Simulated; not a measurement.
Relaxing an invented Te3O structure

All numbers below come from DFT PBE, scalar-relativistic, plane waves, PAW. Cutoff 420 eV, Gaussian smearing, Γ-centred meshes. Cell and atoms relax first on a coarse mesh, the cell is then made exact in the group found at 0.06 to 0.08 Å, and last on a converged mesh; the steps can't lower the symmetry of their start. No spin polarisation.

The guess for Te3O was proposed by analogy with related compounds (P4/nmm, No. 129). Its size is a guess.

```cif
data_structure
_symmetry_space_group_name_H-M 'P4/nmm:1'
_symmetry_Int_Tables_number 129
_cell_length_a 4.0000
_cell_length_b 4.0000
_cell_length_c 13.4000
_cell_angle_alpha 90.000
_cell_angle_beta 90.000
_cell_angle_gamma 90.000
_cell_volume 214.40
loop_
_atom_site_label
_atom_site_type_symbol
_atom_site_symmetry_multiplicity
_atom_site_Wyckoff_symbol
_atom_site_fract_x
_atom_site_fract_y
_atom_site_fract_z
_atom_site_occupancy
Te1 Te 2 c 0.50000 0.00000 0.58200 1
Te2 Te 2 c 0.00000 0.50000 0.74600 1
Te3 Te 2 c 0.50000 0.00000 0.91000 1
O1 O 2 a 0.50000 0.50000 0.00000 1
```

Energies over the elements count from the elements' standard structures at the same level (O₂ as a molecule), with no fitted energy shifts.

Task: Which structure results?

Result: The symmetry stays P4/nmm (No. 129). The volume per atom shrinks by 1.3 %, from 26.8 to 26.5 Å³. The shortest distance goes from 2.34 Å (Te–O) to 2.35 Å (Te–O). Conventional cell: a = 3.902 Å, c = 13.897 Å. Te on its first site has 4 Te at 2.96 Å; Te on its second site has 4 Te at 3.19 Å and 4 O at 3.49 Å; around Te on its third site lie 4 O at 2.35 Å and 4 Te at 3.19 Å; O is surrounded by 4 Te at 2.35 Å, 4 O at 2.76 Å and 4 Te at 3.49 Å.

Space group P4/nmm:1 (No. 129). a = 3.902 Å, b = 3.902 Å, c = 13.897 Å, α = 90.00°, β = 90.00°, γ = 90.00°
```json
{"atom": "Te", "site": "2c", "symmetry": "4mm", "x": "0.5000", "y": "0.0000", "z": "0.5387"}
{"atom": "Te", "site": "2c", "symmetry": "4mm", "x": "0.0000", "y": "0.5000", "z": "0.7916"}
{"atom": "Te", "site": "2c", "symmetry": "4mm", "x": "0.5000", "y": "0.0000", "z": "0.9061"}
{"atom": "O", "site": "2a", "symmetry": "-4m2", "x": "0.5000", "y": "0.5000", "z": "0.0000"}
```

Task: Give its energy and gap.

Result: The energy over the elements is −0.06 eV/atom. The gap on the 8×8×4 mesh of the 8-atom cell is 0 eV (a metal).

The last run used Gaussian smearing of 0.10 eV. No dispersion correction is applied, so the spacing and binding between layers, chains or molecules are poorly described. Spin–orbit coupling, which can matter for Te, is left out. The reference form of Te is held partly by dispersion forces, which this level lacks. A structure relaxed within its symmetry needn't be a true minimum. Another cell of the same search, in P1, lies 93 meV/atom lower, so this cell isn't the stable form at this level.

Cost: 3 of the runs behind this (PBE cell relaxation; inputs of 4 to 8 atoms) took 3.8 to 5.6 min of wall time each, on 1 to 4 threads of Intel Xeon at 2.5 GHz (Skylake/Cascade Lake). Launch command of the longest: `dft run input.yaml --threads 4 --pin off --max-ram 10240MiB --backend cpu --events-out ev --progress --plain --runs-dir out`. The hosts were shared with other jobs. The program was a development build.
